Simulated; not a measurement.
One structure, 3 elements: Na2H6Pt, Rb2H6Pt, Cs2H6Pt

Plane-wave DFT with scalar-relativistic PAW potentials, cutoff 420 eV, Γ-centred meshes chosen by cell and gap, Gaussian smearing with energies taken to zero width. Every cell was relaxed (cell and atoms) in a run of its own, within the symmetry of its start. Functional: PBE.

All members share space group P-62m and the same sites; only the element on one set of sites changes (Na, Rb, Cs). Members needn't be the stable form of their composition. Energies over the elements, where given, are against the elements' standard states in the same functional (H₂, N₂, O₂ and halogens uncorrected, Hg as a solid). The first member:

Space group P-62m (No. 189). a = 5.745 Å, b = 5.745 Å, c = 3.261 Å, α = 90.00°, β = 90.00°, γ = 120.00°
```json
{"atom": "Na", "site": "2c", "symmetry": "-6..", "x": "0.3333", "y": "0.6667", "z": "0.0000"}
{"atom": "H", "site": "3f", "symmetry": "m2m", "x": "0.1694", "y": "0.0000", "z": "0.0000"}
{"atom": "H", "site": "3g", "symmetry": "m2m", "x": "0.6890", "y": "0.0000", "z": "0.5000"}
{"atom": "Pt", "site": "1b", "symmetry": "-62m", "x": "0.0000", "y": "0.0000", "z": "0.5000"}
```

```tsv
compound	V (Å³/atom)	a (Å)	c (Å)	energy over elements (eV/atom)
Na2H6Pt	10.36	5.745	3.261	0.220
Cs2H6Pt	15.38	6.646	3.619	0.204
```

**Question.** Predict the member with Rb.

**Answer.** V (Å³/atom) 13.99, a (Å) 6.433, c (Å) 3.514, energy over elements (eV/atom) 0.202. Interpolating linearly in period between Na and Cs would give 13.70 Å³/atom (2.1 % too small), with 0.209 eV/atom over the elements. Over the whole series the volume grows at each step down the group; all are metallic on the mesh; none is bound against its elements in this structure, and Rb comes closest, though by under 10 meV/atom, near what separate runs resolve.

Spin-orbit coupling is left out, which matters for the bands of heavy elements.

Timing: 8 timed runs behind this needed 2.2 to 99 s of wall time each (median 4.6 s), on one thread of Arm Neoverse V1 or Arm Neoverse V2 (where recorded). Launch command of the longest: `dft run input.yaml --threads 1 --pin off --max-ram 2560MiB --backend cpu --events-out ev --progress --plain --runs-dir out`. Some hosts were shared, so the times are rough. The program was a development build.
